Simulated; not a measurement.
The system is TiSe.

```
Ti Se
1.0
     3.40340    0.00000    0.00000
     0.00000    3.40340    0.00000
     0.00000    0.00000    3.40340
Ti Se
1 1
Direct
  0.00000 0.00000 0.00000
  0.50000 0.50000 0.50000
```

The cell comes from a database or a generator and needn't be the stable form of this composition.

| Quantity | Value |
| --- | --- |
| Program | unnamed code |
| Task | relaxation of cell and atoms |
| Functional | PBE0 |
| Potentials or basis | built-in PAW |
| Cutoff | 420 eV (not typed: the program's choice for these potentials) |
| k mesh | 4 × 4 × 4 |
| Occupations | fermi-dirac, width 0.05 eV |
| Spin | no spin polarisation |

At the start: volume 19.71 Å³/atom.

**Question.** How do energy, volume and symmetry change on relaxing?

**Answer.** It ends after 6 steps and the volume is 16.15 Å³/atom (-18.1 %); space group Pm-3m (No. 221, to 0.05 Å).

The path:
```tsv
step	energy change (eV)	largest force (eV/Å)	volume (Å³)
1	0.0000	0.0000	39.42
2	-0.4105	0.0000	33.93
3	-0.4351	0.0000	31.60
4	-0.4412	0.0000	32.36
5	-0.4413	0.0000	32.30
6	-0.4394	0.0000	32.30
```

Final structure:
```xyz
2
Lattice="3.1847 0.0000 0.0000 0.0000 3.1847 0.0000 0.0000 0.0000 3.1847" Properties=species:S:1:pos:R:3 pbc="T T T"
Ti    0.0000    0.0000    0.0000
Se    1.5924    1.5924    1.5924
```

Caveat: the k mesh is coarse (spacing up to 0.46 Å⁻¹), so the values aren't converged, least of all with exact exchange; the volume moved by over 15 %; the plane-wave basis is chosen anew once the cell has moved, so the energies of steps on either side of that aren't comparable; the PAW data sets come from PBE, with cores solved anew for the run's functional, which leaves a small shift of forces and pressure.

Cost: the PBE0 cell relaxation behind this (2 atoms in its input) took 72 s (wall time) on one NVIDIA H100 GPU, with 2 threads of AMD EPYC 7R13 (Zen 3). The host was shared, so the time is rough. The program was a development build.
